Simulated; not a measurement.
Level of theory: DFT PBE, scalar-relativistic, plane waves, PAW. All cells share a 420 eV cutoff and Γ-centred k meshes spaced at most about 0.3 Å⁻¹ (about 0.25 or finer for metals, 2π included). No spin polarisation.

All energies are static (0 K, no zero-point motion).

Two relaxed structures of Sn2GeN2:

A.

```
Sn Ge N
1.0
     5.75311    0.00000    0.00000
    -2.87655    4.98234    0.00000
     0.00000    0.00000    7.24918
Sn Ge N
4 2 4
Direct
  0.36102 0.00000 0.05680
  0.00000 0.36102 0.05680
  0.63898 0.63898 0.05680
  0.00000 0.00000 0.66118
  0.33333 0.66667 0.50078
  0.66667 0.33333 0.50078
  0.00000 0.00000 0.20782
  0.33333 0.66667 0.23909
  0.66667 0.33333 0.23909
  0.00000 0.00000 0.37859
```

B.

```
Sn Ge N
1.0
     3.14695    0.00000    0.00000
    -1.57347    2.72534    0.00000
     0.00000    0.00000    9.85066
Sn Ge N
2 1 2
Direct
  0.33333 0.66667 0.31640
  0.66667 0.33333 0.68360
  0.00000 0.00000 0.00000
  0.33333 0.66667 0.10242
  0.66667 0.33333 0.89758
```

Task: Which form is favoured at zero pressure, and by what margin per atom?

Result: B is lower, by 253 meV/atom. A has space group P31m (No. 157), 20.8 Å³/atom and no gap on its mesh; B has space group P-3m1 (No. 164), 16.9 Å³/atom and no gap. Counting N atoms around Ge and Sn (those within 1.25 times the shortest such distance or 1.15 times the sum of covalent radii, 1.27 where that leaves under three; a slash parts the counts of unlike sites), A has Sn 1/3, Ge 1 and B has Sn 1, Ge 6. A holds N–N pairs (shortest 1.24 Å); in B the shortest N–N distance is 2.72 Å. Even the lower one lies +0.25 eV/atom against the reference forms of the elements (uncorrected), so neither is stable at this level. In A, Sn on a site of symmetry m has 3 N at 2.27–2.35 Å; around Ge lies 1 N at 1.90 Å; N on a site of symmetry 3m is surrounded by 1 N at 1.24 Å and 3 Sn at 2.35 Å; 3 more sites not described. In B, Sn has 1 N at 2.11 Å; Ge has 6 N at 2.08 Å; around N lie 3 Ge at 2.08 Å and 1 Sn at 2.11 Å. Both come from invented guesses.

Weakly bound directions are ill-defined at this level, which has no dispersion term (P31m, P-3m1), and this can change margins and order among such cells. The zero gap of P-3m1 may come from the functional, which often closes small gaps. Cells relaxed within their symmetry can be saddle points.
